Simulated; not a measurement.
Computed with DFT PBE, scalar-relativistic, plane waves, PAW. All cells share a 420 eV cutoff and Γ-centred k meshes spaced about 0.3 Å⁻¹ or finer (0.25 for metals, 2π included). No spin polarisation.

Temperature and zero-point effects are left out.

Compare these two cells of Hf4Ge2W, each relaxed at this level.

A.

```
CELL_PARAMETERS angstrom
6.27812 0.00000 0.00000
0.00000 6.27812 0.00000
0.00000 0.00000 3.51682
ATOMIC_POSITIONS crystal
Hf 0.25759 0.25759 0.00000
Hf 0.74241 0.74241 0.00000
Hf 0.74241 0.25759 0.00000
Hf 0.25759 0.74241 0.00000
Ge 0.50000 0.00000 0.50000
Ge 0.00000 0.50000 0.50000
W 0.00000 0.00000 0.50000
```

B.

```
CELL_PARAMETERS angstrom
-5.15193 5.15193 2.59912
5.15193 -5.15193 2.59912
5.15193 5.15193 -2.59912
ATOMIC_POSITIONS crystal
Hf 0.57620 0.28621 0.86241
Hf 0.78621 0.07620 0.86241
Hf 0.07620 0.21379 0.28998
Hf 0.28621 0.42380 0.71002
Hf 0.42380 0.71379 0.13759
Hf 0.21379 0.92380 0.13759
Hf 0.92380 0.78621 0.71002
Hf 0.71379 0.57620 0.28998
Ge 0.84117 0.34117 0.18234
Ge 0.34117 0.15883 0.50000
Ge 0.15883 0.65883 0.81766
Ge 0.65883 0.84117 0.50000
W 0.25000 0.75000 0.50000
W 0.75000 0.25000 0.50000
```

Problem. Which would you expect to be lower, and how large is the difference?

Solution. B is lower, by 23 meV/atom. A has space group P4/mmm (No. 123), 19.8 Å³/atom and no gap on its mesh; B has space group I4/mcm (No. 140), 19.7 Å³/atom and no gap. Counting Hf or W atoms around Ge (for each partner element, those within 1.25 times its shortest distance or 1.15 times the sum of covalent radii, where it is the nearest in units of that sum or under 1.3; a plus sign parts groups by distance over the sum of covalent radii), A has Ge 8+2 and B has Ge 10. Both come from trial cells of a structure search, whose lowest cell (I4/mmm, 19.0 Å³/atom) lies 120 meV/atom below the lower of the two.

For metals, differences of a few meV/atom aren't resolved. These runs have no spin–orbit coupling, which can matter for Hf and W. Cells relaxed within their symmetry can be saddle points. Some candidate types were left out of the draw beforehand, so a known form may be missing.

Run times: 3 of the runs behind this (PBE cell relaxation; inputs of 7 to 14 atoms) took 5.1 to 20 min of wall time each, on one thread of Intel Xeon at 2.7 GHz. Launch command: `dft run input.yaml --threads 1 --pin off --max-ram 2560MiB --backend cpu --events-out ev --progress --plain --runs-dir out`. The hosts were shared, so the times are rough. The program was a development build.
